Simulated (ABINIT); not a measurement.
The system is BPt.

```
B Pt
1.0
    -1.61132    1.61132    2.25163
     1.61132   -1.61132    2.25163
     1.61132    1.61132   -2.25163
B Pt
1 1
Direct
  0.50000 0.50000 0.00000
  0.00000 0.00000 0.00000
```

The cell was built by a generator and needn't be a form met in nature.

```yaml
Program: ABINIT 10.8.3 (patched build)
Task: single point
Functional: PBE
Potentials_or_basis: JTH PAW PBE v2.0
Cutoff: 435 eV
k_mesh: 12 × 12 × 12
Occupations: fermi-dirac, width 0.05 eV
Spin: no spin polarisation
```

On this cell: pressure -0.2 GPa; largest force under 0.003 eV/Å; band gap on the k mesh none (metal or under the smearing width).

The same run follows on a disturbed copy (atoms moved at random, drawn with an rms of 0.05 Å):

```
CELL_PARAMETERS angstrom
-1.61132 1.61132 2.25163
1.61132 -1.61132 2.25163
1.61132 1.61132 -2.25163
ATOMIC_POSITIONS crystal
B 0.50394 0.49589 0.99227
Pt 0.00462 0.01609 0.00711
```

Problem. What does the disturbed cell give?

Solution. The energy (extrapolated to zero smearing) moves by -1.9 meV/atom; pressure 0.1 GPa; largest force 0.126 eV/Å; band gap on the k mesh none (metal or under the smearing width).

Forces on the atoms (eV/Å):
```
B   -0.124  0.016 -0.016
Pt   0.124 -0.016  0.016
```

Stress tensor (GPa, compression positive):
```
-0.54 -0.13  0.01
-0.13 -0.65  0.00
 0.01  0.00  1.53
```

The energy falls, though the first cell shows no forces: that form is unstable against this distortion, unless noise or another electronic state is at work.

Time and hardware: of two timed runs behind this (PBE single point; inputs of 2 atoms), the shorter took 55 s of wall time and the longer 4.2 min, on one thread of Arm Neoverse V1. Launch command: `abinit run.abi > log 2>&1`. The hosts were shared with other jobs.
